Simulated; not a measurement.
**Calculated quadrupolar parameters for CaWO4**

The cell is an entry of the Crystallography Open Database (COD) whose atoms were relaxed with PBE, the cell held.

```xyz
12
Lattice="-2.6214 2.6214 5.6868 2.6214 -2.6214 5.6868 2.6214 2.6214 -5.6868" Properties=species:S:1:pos:R:3 pbc="T T T"
Ca    2.6214    0.0000    2.8434
Ca    0.0000    0.0000    5.6868
W     0.0000    2.6215    2.8434
W     0.0000    0.0000    0.0000
O     0.8063    1.3483    3.8249
O     1.2732    0.8063    0.9815
O     1.8152    1.2732   -1.8619
O     1.3483    1.8152    6.6683
O     1.8152   -1.3483    4.7054
O     1.3483   -0.8063    7.5488
O     0.8063    3.9697   -0.9815
O     1.2732    3.4277    1.8619
```

Sites (sets of like atoms) are named by element and the number of their first atom in this list.

The numbers come from a DFT calculation (r2SCAN, plane waves and PAW, scalar-relativistic, 500 eV cutoff, Γ-centred 7×7×7 k-points, Fermi–Dirac smearing 0.01 eV).

Conventions: |V_zz| ≥ |V_yy| ≥ |V_xx|, η = (V_xx − V_yy)/V_zz, C_Q = eQV_zz/h. Directions are in the Cartesian axes of the cell vectors above, for the atom listed; none is given where the gradient is under 0.02 or η is above 0.95.

```csv
site,first atom,first shell,V_zz (10²¹ V/m²),η,"direction of V_zz (x, y, z)"
Ca,1,8 O at 2.44–2.46 Å,-1.32,0.00,0.00 0.00 1.00
W,3,4 O at 1.80 Å; also 4 O at 2.90 Å,15.13,0.00,0.00 0.00 1.00
O,5,"1 W at 1.80 Å; also 2 Ca at 2.44–2.46 Å, 1 W at 2.90 Å",2.53,0.45,-0.45 0.77 -0.45
```

An axis of threefold or higher order runs through Ca and W, so V_zz lies along it and η is zero. At O V_zz points along its bond to W (within 7°).

The largest force is 0.5 eV/Å, so the atoms aren't at the calculated equilibrium and relaxing them would move these values. Without spin–orbit coupling the gradients at and beside W can be off by some per cent, at some sites by more.

The run behind this (12 atoms in its input) took 2.7 min of wall time on one thread of Arm Neoverse N1, with a peak memory of 1.2 GiB. The command was `dft run input.yaml --threads 1 --pin off --max-ram 3072MiB --backend cpu --events-out ev --progress --plain --runs-dir out`. The host was shared, so the time is rough. The program was a development build.
